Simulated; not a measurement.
Relaxing SiAs3

The calculation used an electronic-structure code, DFT PBE, scalar-relativistic, plane waves, PAW. Cutoff 420 eV, Γ-centred k mesh, Gaussian smearing, no spin polarisation in the final step.

SiAs3 was placed on the BiF3 (D0_3) structure type (Fm-3m, No. 225), with Si in place of Bi, As in place of F, at a guessed volume.

```
Si As
1.0
     0.00000    3.53432    3.53432
     3.53432    0.00000    3.53432
     3.53432    3.53432    0.00000
Si As
1 3
Direct
  0.00000 0.00000 0.00000
  0.50000 0.50000 0.50000
  0.25000 0.25000 0.25000
  0.75000 0.75000 0.75000
```

Cell and atoms relax at zero pressure; the relaxation can't lower the symmetry of the start. After a coarse first stage the cell is made exact in the group found at 0.06 Å.

Energies over the elements count from the elements' standard structures at the same level, with no empirical corrections.

Question: Describe the relaxed structure.

Answer: It keeps Fm-3m (No. 225). The result has the BiF3 (D0_3) structure. Conventional cell: a = 6.610 Å. Si has 8 As at 2.86 Å and 6 As at 3.31 Å; As on Wyckoff site b (1 atom of the primitive cell) has 8 As at 2.86 Å and 6 Si at 3.31 Å; As on Wyckoff site c (2 atoms of the primitive cell) has 4 As at 2.86 Å, 4 Si at 2.86 Å and 6 As at 3.31 Å.

Space group Fm-3m (No. 225). a = 6.610 Å, b = 6.610 Å, c = 6.610 Å, α = 90.00°, β = 90.00°, γ = 90.00°
```
atom site symmetry x y z
  Si    4a m-3m  0.0000  0.0000  0.0000
  As    4b m-3m  0.5000  0.0000  0.0000
  As    8c      -43m  0.2500  0.7500  0.7500
```

Question: What are its volume, energy, density and gap?

Answer: The volume per atom is 18.05 Å³, the density is 5.81 g/cm³ and the energy over the elements is 0.50 eV/atom. The gap on the 12×12×12 mesh is 0 eV (a metal).

The final run used a 12×12×12 mesh on its 4-atom cell and 0.10 eV smearing. The k mesh leaves about 4 meV/atom of noise in metals. A structure relaxed within its symmetry needn't be a true minimum.

Cost: 3 runs of about 0.96 core-minutes in all, on Arm Neoverse V1 (shared hosts).